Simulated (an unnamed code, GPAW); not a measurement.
# Photoemission of C(111) with CF3 on 25 % of the top atoms and H on the rest, part 2 of 4

What would XPS and angle-resolved spectra of C(111) with CF3 on 25 % of the top atoms and H on the rest look like?

The unnamed code and GPAW 26.7.0; DFT, PBE, plane-wave PAW, default files, scalar-relativistic (the session's first sound run).

So far, ionisation potential, upper face (eV): step 2 (relaxation) 5.24.

### Step 3. Bands by layer

This is the main run. States are solved along the surface zone's path and weighed by where they lie along the normal, since photoemission sees the top layers. The cell holds 4 small cells, so the bands are unfolded.

File input.yaml:

```yaml
crystal:
  lattice:
    - [5.044499777, 0.0, 0.0]
    - [2.5222498885, 4.3686649563, 0.0]
    - [0.0, 0.0, 21.6679089229]
  atoms:
    - { symbol: F, position: [0.1398266953, 0.1429836647, 0.693097421] }
    - { symbol: F, position: [0.71718964, 0.1398266953, 0.693097421] }
    - { symbol: F, position: [0.1429836647, 0.71718964, 0.693097421] }
    - { symbol: C, position: [0.0, 0.0, 0.6667640593] }
    - { symbol: H, position: [0.5025195327, -0.0055551203, 0.6365014042] }
    - { symbol: H, position: [-0.0055551203, 0.5030355876, 0.6365014042] }
    - { symbol: H, position: [0.5030355876, 0.5025195327, 0.6365014042] }
    - { symbol: C, position: [0.0, 0.0, 0.591170455] }
    - { symbol: C, position: [0.5003765416, -0.0009529507, 0.5864523802] }
    - { symbol: C, position: [-0.0009529507, 0.5005764091, 0.5864523802] }
    - { symbol: C, position: [0.5005764091, 0.5003765416, 0.5864523802] }
    - { symbol: C, position: [0.8334713352, 0.3331450524, 0.5650157898] }
    - { symbol: C, position: [0.3333333333, 0.3333333333, 0.5641784524] }
    - { symbol: C, position: [0.8333836124, 0.8334713352, 0.5650157898] }
    - { symbol: C, position: [0.3331450524, 0.8333836124, 0.5650157898] }
    - { symbol: C, position: [0.834704967, 0.3306664499, 0.4932814472] }
    - { symbol: C, position: [0.3333333333, 0.3333333333, 0.4928760362] }
    - { symbol: C, position: [0.834628583, 0.834704967, 0.4932814472] }
    - { symbol: C, position: [0.3306664499, 0.834628583, 0.4932814472] }
    - { symbol: C, position: [0.16662325, 0.1665507509, 0.4692527435] }
    - { symbol: C, position: [0.6668259991, 0.16662325, 0.4692527435] }
    - { symbol: C, position: [0.1665507509, 0.6668259991, 0.4692527435] }
    - { symbol: C, position: [0.6666666667, 0.6666666667, 0.4699990912] }
    - { symbol: C, position: [0.1666666667, 0.1666666667, 0.398047275] }
    - { symbol: C, position: [0.6666666667, 0.1666666667, 0.398047275] }
    - { symbol: C, position: [0.1666666667, 0.6666666667, 0.398047275] }
    - { symbol: C, position: [0.6666666667, 0.6666666667, 0.398047275] }
    - { symbol: C, position: [0.0, 0.0, 0.374286233] }
    - { symbol: C, position: [0.5, 0.0, 0.374286233] }
    - { symbol: C, position: [0.0, 0.5, 0.374286233] }
    - { symbol: C, position: [0.5, 0.5, 0.374286233] }
    - { symbol: H, position: [0.0, 0.0, 0.323058401] }
    - { symbol: H, position: [0.5, 0.0, 0.323058401] }
    - { symbol: H, position: [0.0, 0.5, 0.323058401] }
    - { symbol: H, position: [0.5, 0.5, 0.323058401] }
kpoints:
  mp_grid: { grid: [6, 6, 1] }
scf:
  occupations: { method: fermi_dirac, width: 0.02 }
  n_extra_bands: 25
hamiltonian:
  xc: pbe
  pseudopotentials: { kind: paw }
output:
  forces: true
  write_potential: true
  volumetric_format: []
  dos:
    projected:
      site_lists:
        adsorbate: [3, 0, 1, 2, 4, 5, 6]
        layer_1: [7, 8, 9, 10]
        layer_2: [11, 12, 13, 14]
        layer_3: [15, 16, 17, 18]
        middle: [19, 20, 21, 22]
        other_layers: [23, 24, 25, 26, 27, 28, 29, 30, 31, 32, 33, 34]
    de: 0.05
    e_range: [-30, 12]
    method: { smearing: { sigma: 0.12, scheme: gaussian } }
  eigenstates:
    kpoints:
      - [0.33333333, -0.33333333, 0.0]
      - [0.25, -0.375, 0.0]
      - [0.16666667, -0.41666667, 0.0]
      - [0.08333333, -0.45833333, 0.0]
      - [0.0, 0.5, 0.0]
      - [-0.08333333, 0.45833333, 0.0]
      # [... 29 more points ...]
      - [0.25, 0.5, 0.0]
      - [0.29166667, -0.41666667, 0.0]
    e_range: [-8.0, 6.0]
    unfold:
      supercell_matrix: [[2, 0, 0], [0, 2, 0], [0, 0, 1]]
      layers:
        axis: 3
        edges: [0.138454, 0.426156, 0.426256, 0.573691, 0.573791, 0.877699]
efield:
  axis: 3
  dipole_correction: true
```

Launch:

```console
dft run input.yaml --threads 8 --pin off --max-ram 24576MiB --backend cpu --events-out ev --progress --plain --runs-dir out
```

Numbers of over 12 decimals in the logs are rounded to 6 here.

Log:

```text
[...]
Crystal: 35 atoms, lattice volume = 477.512 Å³
Basis set: ecut = 420 eV, 9415 PW (Γ), exchange–correlation on 72×72×300 points (8 copies of the dense FFT grid, shifted against one another)
Bands: 89, of which v1, the nominal top of the filled ones, is band 64 counted from 1 (63 counted from 0)
Symmetry: 3 space group operations
[...]
k-points: 8 of 36 (time reversal used)
[...]
SCF iter   1: F=—  HF=-8806.157991 eV  |F-HF|=—  |Δ(HF+E_count)|=         —  Δρ=3.95e-3  dr2=1.20e-1  ethr=1.77e-3  p=-0.050 e·Å  D=-1.88e-2 V/Å  ΔV_dip=0.41 eV  dr2_dipole=2.96e-2  V_vac-E_F(+/−)=3.28/2.87 eV  ⟨swp⟩=15.5  Hψ=5679  notcnv=0  defer=71
[...]
SCF iter   8: F=-8806.136342 eV  HF=-8806.136342 eV  |F-HF|=8.15e-9  |Δ(HF+E_count)|=   1.19e-7  Δρ=2.47e-6  dr2=2.36e-8  ethr=7.81e-11  p=-0.185 e·Å  D=-7.01e-2 V/Å  ΔV_dip=1.52 eV  dr2_dipole=8.13e-10  V_vac-E_F(+/−)=3.77/2.25 eV  ⟨swp⟩=30.6  Hψ=8266  notcnv=0
SCF 1 converged in 8 iterations: F = -8806.136342 eV  dr2 = 2.36e-8
[...]
NSCF: frozen V_eff on 37 k-points
efield: sawtooth ramp at fractional position 0.9581 (kept from the solve that this one continues, or follows in the run), width 0.1000; the density the first Hamiltonian is built on has a dipole p = -0.185 e·Å; the dipole correction subtracts the counter field D = -7.01e-2 V/Å, which shifts the + side's vacuum level by +1.52 eV against the − side's; the planar-averaged density in the ramp window peaks in size at 2.3e-6 e/Å³
[...]
SCF converged after 8 iterations
Free energy (F): -8806.136342 eV
[...]
Internal energy: -8806.136342 eV  (E = F + TS)
E sigma→0 (E₀):  -8806.136342 eV
Fermi energy:    2.981825 eV
Dipole field:    D = -0.070104 V/Å  (p = -0.184998 e·Å, saw-weighted, corrected)
Work function:   Φ+ = 3.7717 eV   Φ− = 2.2530 eV
[...]
--- Forces (eV/Å), atoms counted from 1 ---
  atom   1  F      0.00398562    -0.00225530     0.00988496
  atom   2  F     -0.00003967     0.00457930     0.00988496
  atom   3  F     -0.00394595    -0.00232400     0.00988496
  atom   4  C     -0.00000000    -0.00000000    -0.02485899
  atom   5  H      0.00034822     0.00172850    -0.00363575
  atom   6  H      0.00132282    -0.00116581    -0.00363575
  atom   7  H     -0.00167103    -0.00056269    -0.00363575
  atom   8  C     -0.00000000     0.00000000    -0.00781651
  atom   9  C      0.00363265    -0.02022099    -0.01050003
  atom  10  C     -0.01932821     0.00696453    -0.01050003
  atom  11  C      0.01569556     0.01325646    -0.01050003
  atom  12  C      0.00259640    -0.01181468     0.00564313
  atom  13  C     -0.00000000    -0.00000000     0.00486435
  atom  14  C      0.00893361     0.00815589     0.00564313
  atom  15  C     -0.01153002     0.00365879     0.00564313
  atom  16  C     -0.00069988     0.01047380     0.00812000
  atom  17  C      0.00000000     0.00000000     0.01053802
  atom  18  C     -0.00872064    -0.00584301     0.00812000
  atom  19  C      0.00942052    -0.00463079     0.00812000
  atom  20  C     -0.00170618     0.00346532    -0.01418728
  atom  21  C     -0.00214797    -0.00321025    -0.01418728
  atom  22  C      0.00385415    -0.00025507    -0.01418728
  atom  23  C      0.00000000    -0.00000000    -0.01025159
  atom  24  C     -0.02877743    -0.01852121    -0.95137979
  atom  25  C      0.03042855    -0.01566138    -0.95137979
  atom  26  C     -0.00165112     0.03418259    -0.95137979
  atom  27  C     -0.00000000     0.00000000    -0.68132921
  atom  28  C      0.00000000    -0.00000000     0.73360027
  atom  29  C     -0.00003222     0.00324890     0.80106385
  atom  30  C      0.00282974    -0.00159655     0.80106385
  atom  31  C     -0.00279752    -0.00165235     0.80106385
  atom  32  H      0.00000000     0.00000000     0.10762892
  atom  33  H      0.00017743    -0.00640251     0.11092616
  atom  34  H     -0.00563345     0.00304760     0.11092616
  atom  35  H      0.00545602     0.00335491     0.11092616
  max |Σ_I F_I| component: 1.81e-4 eV/Å
--- Band table (eV; the first three rows and the last of 8) ---
  k-point 0: bands = [... 60 lower, 0.4528, 0.4528, 1.5122, 1.5122, 4.4377, 5.8931, 6.2775, 6.9641, ... 21 higher]
  k-point 1: bands = [... 60 lower, 0.1424, 0.2145, 0.7994, 1.2529, 4.6031, 6.1079, 6.4072, 6.7338, ... 21 higher]
  k-point 2: bands = [... 60 lower, -0.8290, -0.5937, 0.0986, 0.5986, 5.0830, 6.4922, 6.7282, 6.8349, ... 21 higher]
  k-point 7: bands = [... 60 lower, -2.1467, -0.3550, -0.1966, -0.1056, 6.3646, 6.3711, 6.3746, 7.1380, ... 21 higher]
```

It took 55 s on 8 threads of Arm Neoverse V1, shared host; peak memory 2.7 GiB.

This step gave:

```
Fermi energy                                                        : 2.982 eV
gap on the k-mesh                                                   : 2.926 eV
zero of energy                                                      : valence-band maximum
share of occupied states in no projected shell                      : 0.0039 of the occupied states in the window
upper vacuum level less the lowest empty level (Kohn–Sham affinity) : 2.316 eV
```

A(k,E), total over k along the path and E. Zero: valence-band maximum.

Ten even steps from '_' (0.01 eV⁻¹) to '@' (3.86 eV⁻¹), each cell a mean:
```
------::..::====****++%%@@@@++::----++==========--::::::----
......::::..::++::--==--------++====--::--==--::--::........
........----::--++--::--====--::==++------::==++==::::......
__________..::__::++==--::--==++==..::------::..____________
____________..::____--==++==--..__..--..____________________
______________..--..____________::::________________________
__________________::--::::::----..__________________________
______________________......________________________________
____________________________________________________________
____________________________________________________________
____________________________________________________________
______________________--**==..______________________________
__________________..==++::--++--____________________________
______________..--==++##@@@@**====..________________________
____________::::--****====--++**==++==..____________________
________..::__::==++==**==++++==--::--**==..________________
______::::____==----==..____::++==::::..--******==..________
____::......++--====::______..::==++::--::......--==--::____
::--::::::++++******::::::::::==**++**======----::..--==--::
@@**==::--====----::............::------========++==::::==%%
====--==++==--==--..::::::::::..--::----==******++**++==**==
::::::====--==--::....______......==--::::----..::==****::::
```
Columns: k along the path (Å⁻¹) from 0 to 3.93; rows upwards: E (eV) from -6.23 to 7.17.

A(k,E), top over k along the path and E. Zero: valence-band maximum.

Ten even steps from '0' (0.00 eV⁻¹) to '9' (1.16 eV⁻¹), each cell a mean:
```
222222356556775234544455422222
332222355443333455432321221223
433444456534444466443345544444
000000013765445763222221111000
000000000045664200000000000000
000000000000000000000000000000
000000000000000000000000000000
000000000000000000000000000000
000000000000000000000000000000
000000000000000000000000000000
000000000000000000000000000000
000000000001220000000000000000
000000000022112100000000000000
000000012246884321000000000000
000000212453224533200000000000
000011013432223231232000000000
000110032220001322212333310000
012111433210000123232001122210
232334455532223464544433212332
654334433222222224334667753236
676677565457876554567888899776
543554543332112335533331236645
```
Columns: k along the path (Å⁻¹) from 0 to 3.93; rows upwards: E (eV) from -6.23 to 7.17.

A(k,E), middle over k along the path and E. Zero: valence-band maximum.

Values in eV⁻¹, 12 rows by 16 columns, each cell a mean:
```
0.29 0.27 0.16 0.28 0.50 0.63 0.94 0.75 0.35 0.27 0.34 0.45 0.36 0.44 0.22 0.27
0.07 0.09 0.12 0.09 0.13 0.15 0.18 0.17 0.21 0.37 0.40 0.54 0.76 0.30 0.14 0.08
0.01 0.01 0.01 0.02 0.03 0.05 0.07 0.07 0.04 0.06 0.11 0.07 0.03 0.02 0.01 0.01
0.00 0.00 0.00 0.00 0.02 0.04 0.05 0.04 0.04 0.01 0.01 0.01 0.01 0.01 0.00 0.00
0.00 0.00 0.00 0.00 0.01 0.01 0.02 0.02 0.01 0.01 0.01 0.01 0.01 0.00 0.00 0.00
0.00 0.00 0.00 0.01 0.01 0.02 0.05 0.04 0.02 0.01 0.01 0.01 0.01 0.00 0.00 0.00
0.00 0.00 0.01 0.01 0.04 0.40 0.82 0.72 0.18 0.02 0.01 0.01 0.01 0.01 0.00 0.00
0.01 0.01 0.03 0.25 0.52 0.94 0.93 0.92 0.84 0.54 0.06 0.02 0.02 0.01 0.01 0.01
0.01 0.04 0.36 0.23 0.67 0.92 1.09 1.09 0.77 0.48 0.79 0.61 0.30 0.09 0.03 0.01
0.12 0.38 0.22 0.74 0.79 0.61 0.06 0.19 0.77 0.75 0.35 0.39 0.60 0.72 0.39 0.11
0.94 0.51 0.61 0.63 0.75 0.30 0.23 0.23 0.53 0.62 0.74 0.57 0.41 0.31 0.42 0.91
0.33 0.40 0.57 0.48 0.41 0.05 0.03 0.04 0.15 0.41 0.36 0.63 0.69 0.66 0.73 0.39
```
Columns: k along the path (Å⁻¹) from 0 to 3.93; rows upwards: E (eV) from -6.23 to 7.17.

A(k,E), bottom over k along the path and E. Zero: valence-band maximum.

Ten even steps from '0' (0.00 eV⁻¹) to '9' (1.55 eV⁻¹), each cell a mean:
```
444310323435663122333455322334
000340021121112222213532221000
000034012111111022134123210000
000004600211111210153210000000
000000251011111003620000000000
000000027200000165000000000000
000000000575456720000000000000
000000000002331000000000000000
000000000000000000000000000000
000000000000000000000000000000
000000000000000000000000000000
000000000002541000000000000000
000000000034234200000000000000
000000012357995331000000000000
000000112564225633300000000000
000011013532123342243000000000
000110043220001332212444310000
001101433300000123242111232100
122224455422112354434444212321
754233332001110013112333431137
321243221000000011211222244343
112332320000000002221220125511
```
Columns: k along the path (Å⁻¹) from 0 to 3.93; rows upwards: E (eV) from -6.23 to 7.17.

Peaks of A(k,E) at the labelled points: for each region the eleven nearest the zero at most, each over 6 % of that point's highest, less those above the energy where the solved bands run out; weight and spread sum the levels within three half widths or 0.3 eV, so near peaks share levels. Peaks of the spectral function, the first 40 of 107 rows:

```
point  weight on  E (eV)  A (1/eV)  weight near the peak  rms spread of levels (eV)
    K      total   -6.17     0.685                 0.267                      0.147
    K      total   -5.69     2.149                 0.979                      0.108
    K      total   -5.59     1.951                 0.979                      0.108
    K      total   -4.89     6.285                 2.704                      0.088
    K      total   -4.55     2.531                 1.008                      0.141
    K      total   -3.95     0.923                 0.308                      0.081
    K      total    5.63     1.021                 0.461                      0.092
    K      total    5.79     0.873                 0.461                      0.092
    K      total    6.55     1.585                  0.49                      0.034
    K      total    7.13     2.983                 1.245                      0.118
    K        top   -6.17     0.375                 0.163                      0.148
    K        top   -5.69     1.327                 0.708                      0.113
    K        top   -5.57     1.402                 0.627                      0.089
    K        top   -4.91     1.061                 0.472                      0.094
    K        top   -4.53     0.834                 0.311                       0.13
    K        top   -3.95     0.533                 0.202                      0.085
    K        top    5.63     0.816                 0.368                      0.091
    K        top    5.79     0.667                 0.368                      0.091
    K        top    6.55     0.981                 0.319                      0.035
    K     middle   -5.71     0.394                 0.133                      0.092
    K     middle   -4.89     3.365                 1.248                      0.057
    K     middle   -4.55     0.845                 0.433                      0.139
    K     middle   -3.95     0.264                 0.079                      0.076
    K     middle    6.55     0.458                 0.143                      0.032
    K     bottom   -5.71     0.434                 0.138                      0.077
    K     bottom   -5.05     1.993                 0.982                      0.096
    K     bottom   -4.89     1.872                 0.982                      0.096
    K     bottom   -4.53     0.861                 0.248                      0.098
    K     bottom   -3.97     0.127                 0.027                      0.059
    K     bottom    6.57     0.148                 0.028                      0.031
    K     bottom    7.13     1.968                 0.674                      0.073
    Γ      total   -5.45     2.131                 0.798                       0.11
    Γ      total   -5.19     0.834                 0.816                      0.127
    Γ      total   -4.43     2.926                 0.904                      0.012
    Γ      total   -1.97     6.474                 1.993                          0
    Γ      total   -1.07     7.108                 2.952                      0.091
    Γ      total    0.01     6.391                 1.994                          0
    Γ      total    2.93     3.221                 0.997                          0
    Γ      total    4.39     3.274                 0.951                          0
    Γ      total    4.77     3.291                 0.945                          0
```

The DOS has structure finer than the step of the table below, so its rows give means over 1 eV, whole bins alone (the curve runs from -28.5 to 7.99 eV). Peaks (eV: height): total -26.2: 15.8, -6.8: 15.3, -5.5: 18.0, -4.1: 17.1; C 2p -6.1: 10.9, -4.8: 11.7, -4.1: 13.7, -2.9: 10.7; F 2p -10.2: 4.76, -6.8: 7.82, -5.5: 8.04; C 2s -18.3: 3.20, -15.9: 3.65, -15.6: 3.69, -14.6: 5.17; H 1s -4.1: 1.77, 4.9: 1.26, 6.6: 1.01, 7.8: 1.04.

Table of DOS by E, zero at the valence-band maximum; means over each step; values in states/eV/cell:

```
E (eV)    total     C 2p     F 2p    C 2s     H 1s     F 2s
   -28    0.365   0.0205   0.0219  0.0682  0.00219    0.250
   -27  0.00377   5.4e-4   4.5e-5       0   2.2e-5  0.00315
   -26     4.00    0.565   0.0529  2.6e-4   0.0144     3.35
   -25        0        0        0       0        0        0
   -24        0        0        0       0        0        0
   -23        0        0        0       0        0        0
   -22        0        0        0       0        0        0
   -21   0.0271  0.00271   8.4e-6  0.0233   8.6e-4   1.6e-5
   -20     1.04    0.201   3.0e-4   0.804   0.0254   6.8e-4
   -19     1.63    0.476   9.5e-4    1.09   0.0449  0.00216
   -18     2.58    0.879  0.00239    1.61   0.0716  0.00473
   -17     2.96     1.09  0.00470    1.76   0.0760  0.00677
   -16     4.50     1.68   0.0145    2.63    0.128   0.0149
   -15     4.29     1.61   0.0365    2.48    0.119   0.0226
   -14     3.73     1.37    0.148    2.00    0.127   0.0681
   -13     4.09     1.39    0.560    1.75    0.150    0.217
   -12     4.81     2.73    0.306    1.45    0.204   0.0769
   -11     6.20     3.75    0.346    1.74    0.266   0.0434
   -10     8.65     3.78     2.77    1.45    0.274    0.297
    -9     3.81     2.32    0.369   0.879    0.216  0.00843
    -8     8.06     5.86    0.527   0.964    0.640   0.0143
    -7     11.0     6.00     3.64   0.846    0.492  0.00785
    -6     12.3     8.26     2.70   0.685    0.569  0.00585
    -5     13.0     8.41     3.44   0.496    0.578  0.00274
    -4     12.0     9.56    0.868   0.483     1.01  0.00640
    -3     8.20     7.57    0.105   0.178    0.328  0.00152
    -2     5.63     5.13   0.0684   0.108    0.310  0.00227
    -1     3.07     2.74   0.0370  0.0674    0.212  0.00327
     0    0.447    0.444   3.6e-4  2.6e-4   4.1e-5   2.3e-5
     1        0        0        0       0        0        0
     2        0        0        0       0        0        0
     3    0.730   0.0906   2.4e-4  0.0328    0.154   8.2e-5
     4     1.42    0.184  0.00145   0.102    0.320  0.00106
     5     5.03     1.40    0.186   0.663    0.501   0.0626
     6     10.1     3.80    0.495    1.53    0.655    0.127
     7     12.7     5.06    0.205    1.83    0.720   0.0499
```

Sums over each group's atoms; a table of it gives point samples, which can step over narrow peaks. Table of DOS of the group by E, zero at the valence-band maximum; 7 of 16 lines; values in states/eV:

```
E (eV)  other layers: C 2p  adsorbate: F 2p  layer 1: C 2p  layer 3: C 2p  middle: C 2p  layer 2: C 2p  other layers: C 2s
 -22.5                   0                0              0              0             0              0                   0
 -20.0              0.0751           3.4e-4         0.0433         0.0460        0.0466         0.0414               0.188
 -17.5               0.204          0.00212          0.106          0.154         0.148          0.115               0.443
 -15.0               0.364           0.0291          0.165          0.153         0.167          0.199               0.594
 -12.5               0.391            0.517          0.153          0.198         0.116          0.251               0.369
 -10.0                1.17             4.11          0.602          0.527         0.569          0.477               0.637
  -7.5                2.12            0.988           1.40          0.897         0.846           1.20               0.275
  -5.0                3.18             3.41           1.58           1.22          1.03           1.68               0.148
  -2.5                2.46            0.109           1.23           1.56          1.49           1.37              0.0978
   0.0               0.159           3.6e-4         0.0633         0.0993        0.0894         0.0321              4.9e-6
   2.5              7.9e-6                0              0              0        3.4e-6              0              2.7e-6
   5.0               0.548            0.125          0.178          0.169         0.129          0.118               0.393
   7.5                1.83            0.199          0.862          0.702         0.685          0.923               0.553
```

(Continued in part 3 of 4.)

[Logs are printed without paths, hosts, clocks, repeated set-up lines and the standing remarks that a program may print on its own settings, such as how far it seeks lower states.]

[Hosts, paths, dates, database ids (printed as entryN), source tags and the programs' standing remarks are cut or masked in the printed files.]

[Maps of the electrostatic potential energy from the unnamed code leave out the sawtooth potential of an applied field or a dipole correction, so their vacuum need not be flat; work functions include it.]
